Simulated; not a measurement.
Level of theory: DFT PBE, scalar-relativistic, plane waves, PAW. Settings: cutoff 420 eV, Γ-centred meshes spaced at most about 0.3 Å⁻¹, and about 0.25 Å⁻¹ or finer for metals (2π included), Gaussian smearing. No spin polarisation in the final relaxations.

These are static total energies at zero pressure. All come from trial cells, and lower structures may exist.

Task: Order these relaxed structures of Ti5SiN6 by energy, lowest first, with the energy over the lowest of them.
A.

```
Ti Si N
1.0
     2.94251    0.00000    0.00000
    -1.47125    2.54829    0.00000
     0.00000    0.00000   14.95656
Ti Si N
5 1 6
Direct
  0.33333 0.66667 0.83226
  0.66667 0.33333 0.67284
  0.33333 0.66667 0.32716
  0.66667 0.33333 0.16774
  0.00000 0.00000 0.00000
  0.00000 0.00000 0.50000
  0.00000 0.00000 0.74994
  0.33333 0.66667 0.56786
  0.66667 0.33333 0.43214
  0.00000 0.00000 0.25006
  0.33333 0.66667 0.08339
  0.66667 0.33333 0.91661
```

B.

```
Ti Si N
1.0
     2.97412    0.00000    0.00000
     0.00000    2.97412    0.00000
     0.00000    0.00000   12.70081
Ti Si N
5 1 6
Direct
  0.00000 0.00000 0.83069
  0.50000 0.50000 0.00000
  0.00000 0.00000 0.16931
  0.50000 0.50000 0.32717
  0.50000 0.50000 0.67283
  0.00000 0.00000 0.50000
  0.00000 0.00000 0.00000
  0.50000 0.50000 0.16413
  0.00000 0.00000 0.35437
  0.50000 0.50000 0.50000
  0.00000 0.00000 0.64563
  0.50000 0.50000 0.83587
```

Result: A (0 meV/atom), B (26 meV/atom). Forms: A Ti and Si ordered on rock salt sites, P-3m1; B Ti and Si ordered on rock salt sites, P4/mmm. Counting N atoms around Si and Ti (those within 1.25 times the shortest such distance or 1.15 times the sum of covalent radii; a plus sign parts nearer from farther groups; a slash parts the counts of unlike sites): A has Ti 3+3/6, Si 6; B has Ti 5+1/6, Si 2+4.

Cells relaxed within their symmetry can be saddle points. Some types were kept out of the candidates beforehand, so the set may lack a known form.

Of two of the runs behind this (PBE cell relaxation; inputs of 12 atoms), the shorter took 82 s of wall time and the longer 2.8 min, on one thread of Intel Xeon 6975P-C (Granite Rapids). Launch command: `dft run input.yaml --threads 1 --pin off --max-ram 2560MiB --backend cpu --events-out ev --progress --plain --runs-dir out`. The hosts were shared, and the program was a development build.
